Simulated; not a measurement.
# Single point on BeAl

Cell: BeAl placed on the sites of the rock-salt structure (cell doubled) (a generated, not necessarily known, phase), then sheared and rattled, one atom being moved towards a neighbour.

PBE on all-electron LAPW: scalar-relativistic, point nuclei. 1×3×3 Γ-centred k-points (coarse, not zone-converged), Fermi–Dirac occupations at kT = 0.15 eV. For a metal, stress, forces and moments on so few k-points can be far from the converged ones. The run is spin-unpolarised. Labels count atoms in the order given.

```
CELL_PARAMETERS angstrom
-5.11317 0.20971 4.96962
-0.07560 2.36392 2.51407
-2.67591 2.45399 -0.01447
ATOMIC_POSITIONS crystal
Al 0.89639 0.47398 0.30379
Be 0.15329 0.96429 0.78978
Al 0.40309 0.46960 0.28305
Be 0.71263 0.84923 0.68100
```

Forces (eV/Å): Al1 (0.593, -7.560, -0.151); Be2 (0.060, 0.389, 0.006); Al3 (-0.146, -0.902, 0.210); Be4 (-0.507, 8.073, -0.065).

Stress tensor (GPa, compression positive):
```
-7.84  5.32 13.63
 5.32 32.71 -6.25
13.63 -6.25 -7.78
```

```
All-electron free energy E − TS (its zero hangs on the relativistic scheme and nucleus) : -14014.849 eV
Pressure                                                                                : 5.70 GPa
Largest force                                                                           : 8.090 eV/Å
```

Q: What does LDA (PW92) give for this geometry?

A: Compared with PBE, the pressure drops by 2.77 GPa to 2.93 GPa, and the forces move by 0.174 eV/Å (r.m.s. over the atoms).

```
atom  Fx (eV/Å)  Fy (eV/Å)  Fz (eV/Å)
 Al1      0.571     -7.345     -0.141
 Be2      0.061      0.392      0.004
 Al3     -0.140     -0.853      0.205
 Be4     -0.492      7.806     -0.068
```
